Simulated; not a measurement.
The elements of this relaxed trial sheet are hidden behind letters. This is a two-dimensional sheet: the third axis spans vacuum and isn't periodic.

```
lattice vectors (Å)
   3.7901    0.0000    0.0000
   0.0000    3.7901    0.0000
   0.0000    0.0000   25.2943
fractional positions
X 0.0000 0.0000 0.2915
Z 0.5000 0.5000 0.3015
```

These are results of an electronic-structure code, DFT PBE, scalar-relativistic, plane waves, PAW, not measurements. Plane waves to 420 eV, a 6×6×1 mesh through Γ for the 2-atom cell and 0.02 eV Gaussian smearing; no spin polarisation.

```
Layer group                              : p4mm (No. 55)
In-plane cell                            : a = 3.790 Å, b = 3.790 Å, γ = 90.0°
Area per atom                            : 7.18 Å²
Thickness between the outermost nuclei   : 0.25 Å
Formation energy                         : −1.585 eV/atom
Gap on the 6×6×1 mesh of the 2-atom cell : 2.84 eV
```

Energies are uncorrected and count from the elements' standard states at the same level.

Task: X is a p-block element of period 6 and Z is a p-block element of period 2. Which elements are they?

Result: X = Tl, Z = F, so the formula is TlF. Tl at height 0.00 Å has 4 F at 2.69 Å; F at height 0.25 Å has 4 Tl at 2.69 Å. Other elements may fit the hints; this set was computed.

These runs have no spin–orbit coupling, which can matter for Tl. Kohn–Sham gaps at this level usually fall short of measured ones. The missing spin–orbit coupling can work the other way here. Symmetry constrained the relaxation, so the result can be a saddle point.

Wall-clock times with 2 atoms in the input, where recorded: PBE single point, 4.8 s; PBE cell relaxation (2 runs), 39 to 43 s each. They ran on one thread of Arm Neoverse V2. Launch command: `dft run input.yaml --threads 1 --pin off --max-ram 2048MiB --backend cpu --events-out ev --progress --plain --runs-dir out`. This isn't a like-for-like benchmark. The hosts were shared with other jobs. The program was a development build.
